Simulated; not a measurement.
## SrZnAsF: settings compared

Launch command:

```bash
dft run input.yaml --threads 1 --pin off --max-ram 2560MiB --backend cpu --events-out ev --progress --plain --runs-dir out
```

The input file (plane waves):

```yaml
crystal:
  lattice:
    - [4.116449, 0.0, 0.0]
    - [0.0, 4.116449, 0.0]
    - [0.0, 0.0, 9.201174]
  atoms:
    - { symbol: Sr, position: [0.25, 0.25, 0.3424] }
    - { symbol: Sr, position: [0.75, 0.75, 0.6576] }
    - { symbol: F, position: [0.25, 0.75, 0.5] }
    - { symbol: F, position: [0.75, 0.25, 0.5] }
    - { symbol: Zn, position: [0.25, 0.75, 0.0] }
    - { symbol: Zn, position: [0.75, 0.25, 0.0] }
    - { symbol: As, position: [0.75, 0.75, 0.1642] }
    - { symbol: As, position: [0.25, 0.25, 0.8358] }
  symmetry: { tolerance: 0.0003 }
kpoints:
  mp_grid: { grid: [5, 5, 2], shift: [0, 0, 0] }
magnetization:
  spin_polarized: false
scf:
  occupations: { method: fermi_dirac }
hamiltonian:
  pseudopotentials: { kind: paw }
  xc: r2scan
basis:
  ecutwfc: 500
output:
  forces: true
  stress: true
  eigenvalues: true
  write_density: true
  write_potential: true
  elf: true
  volumetric_format: npy
```

Origin of the cell: a known structure type with other elements, at an estimated volume, so it need not be a known compound.

The smearing width isn't typed, so it takes its default of 0.1 eV.

Output of this run (shortened):

```
Pseudopotentials: kind: paw
Pseudopotential: Sr, paw, valence charge 10, recommended cutoff 500 eV (meta_gga), Sr.paw
Pseudopotential: F, paw, valence charge 7, recommended cutoff 500 eV (meta_gga), F.paw
Pseudopotential: Zn, paw, valence charge 12, recommended cutoff 500 eV (meta_gga), Zn.paw
Pseudopotential: As, paw, valence charge 15, recommended cutoff 500 eV (meta_gga), As.paw
Functional definition: r2SCAN
  exchange = r2scan_x(k0 = k0, k1 = k1, a1 = a1)
  correlation = r2scan_c
Crystal: 8 atoms, lattice volume = 155.915 Å³
Basis set: ecut = 500 eV, 4009 PW (Γ), exchange–correlation on 128×128×288 points (64 copies of the dense FFT grid, shifted against one another)
Bands: 53, of which v1, the nominal top of the filled ones, is band 44 counted from 1 (43 counted from 0)
[… 15 lines left out …]
Initial density: superposition of atomic densities (neutral atoms: chi_scale 0, normalization atom), corrected by the library's trained network
Functional: x = r2scan, c = r2scan; τ floored in thin density (d = 2e-4 eV/Å³)
SCF iter   1: F=—  HF=-25121.222750 eV  Δρ=1.26e-2  dr2=1.54e-1  dr2_τ=8.04e-2  defer=2
SCF iter   2: F=—  HF=-25121.327881 eV  Δρ=2.88e-3  dr2=1.41e-2  dr2_τ=1.67e-3  defer=20
SCF iter   3: F=—  HF=-25121.323547 eV  Δρ=2.83e-3  dr2=7.94e-3  dr2_τ=2.98e-4  defer=20
SCF iter   4: F=—  HF=-25121.322629 eV  Δρ=1.07e-3  dr2=2.18e-3  dr2_τ=5.87e-5  defer=20
SCF iter   5: F=—  HF=-25121.322011 eV  Δρ=2.61e-4  dr2=1.37e-4  dr2_τ=2.92e-6  defer=20
SCF iter   6: F=—  HF=-25121.322046 eV  Δρ=9.75e-5  dr2=2.27e-5  dr2_τ=7.69e-7  defer=19
SCF iter   7: F=—  HF=-25121.322047 eV  Δρ=2.66e-5  dr2=2.12e-6  dr2_τ=8.55e-8  defer=19
SCF iter   8: F=—  HF=-25121.322047 eV  Δρ=1.33e-5  dr2=2.01e-7  dr2_τ=1.30e-8  defer=19
SCF iter   9: F=-25121.322047 eV  HF=-25121.322047 eV  Δρ=3.88e-6  dr2=2.77e-8  dr2_τ=6.56e-10
SCF 1 converged in 9 iterations: F = -25121.322047 eV  dr2 = 2.77e-8
SCF converged after 9 iterations
Free energy (F): -25121.322047 eV
Harris-Foulkes:  -25121.322047 eV  (|F-HF|=5.76e-9)
Internal energy: -25121.320920 eV  (E = F + TS)
E sigma→0 (E₀):  -25121.321484 eV
Entropy (-TS):   -0.001127 eV (-0.141 meV/atom)
Fermi energy:    9.476795 eV
--- Per-component energies (eV) ---
  E_band       = -673.970620
  E_kinetic    = 1377.720097
  E_local      = -10296.380035  (includes V_loc(G=0)·N_el)
  E_nonlocal   = 441.629531
  E_hartree    = 4610.706231
  E_xc         = -885.806736
  E_vxc        = -868.916541  (∫ρ·V_xc dr)
  E_paw        = -13231.288201  (= ΣΔE_a)
  E_vpaw       = -600.259989  (= ΣTr[D̂ρ^β])
  E_aug_tail   = 0.001957  (compensation charges beyond the density's cutoff)
  E_vtau       = 50.825394  (kinetic-family band-sum trace: ∫τ·v_τ [+ j·A + Jᵃ·Aᵃ] dr)
  E_ewald      = -7134.268855
  E_core_change = -3.634909  (= ΣΔE_core)
  E_smearing   = -0.001127  (= −TS)
  Σ components = -25121.322047   (vs F -25121.322047, Δ=0.00e0)
--- Forces (eV/Å), atoms counted from 1 ---
  atom   1  Sr     0.000000     0.000000     0.383589
[… 2 lines left out …]
  atom   4  F      0.000000    -0.000000     0.000000
  atom   5  Zn     0.000000     0.000000    -0.000000
  atom   6  Zn     0.000000    -0.000000    -0.000000
  atom   7  As     0.000000     0.000000     0.199969
  atom   8  As     0.000000     0.000000    -0.199969
  max |Σ_I F_I| component: 2.78e-17 eV/Å
--- Stress (GPa, compression-positive) ---
       -1.091759       0.000000       0.000000
        0.000000      -1.091759       0.000000
        0.000000       0.000000      -0.947813
  P = ⅓ Tr σ = -1.0438 GPa (-10.438 kbar)
```

The same input was run again with these changes:

1. `scf.n_extra_bands` default → 8; `kpoints.mp_grid.grid` [5, 5, 2] → [4, 4, 2]
2. `scf.occupations.width` default → 0.05; `kpoints.mp_grid.grid` [5, 5, 2] → [2, 2, 1]
3. `scf.initial_density.chi_scale` default → 0.1; `basis.ecutrho_ratio` default → 6
4. `scf.mixing.preconditioner` default → kerker

```csv
run,end,SCF iterations,P (GPa),max force component (eV/Å),gap on mesh (eV),moment (μB),ΔE(σ→0) (meV/atom)
base,converged,9,-1.04,0.384,0.99,–,0
1,converged,9,-0.99,0.369,0.98,–,9.76
2,converged,9,-0.13,0.468,0.95,–,175.76
3,converged,17,-1.04,0.384,0.99,–,-0.03
4,converged,12,-1.04,0.384,0.99,–,0.00
```

Energies are compared only where functional, datasets, charge and starting cell are the same.

Not properties of the system: run 1 (too coarse or loose: `kpoints.mp_grid.grid` = [4, 4, 2]), run 2 (too coarse or loose: `kpoints.mp_grid.grid` = [2, 2, 1]).

Time of the base run: 10 s of wall time on 1 CPU thread(s) of a shared host, from the program's own first density.
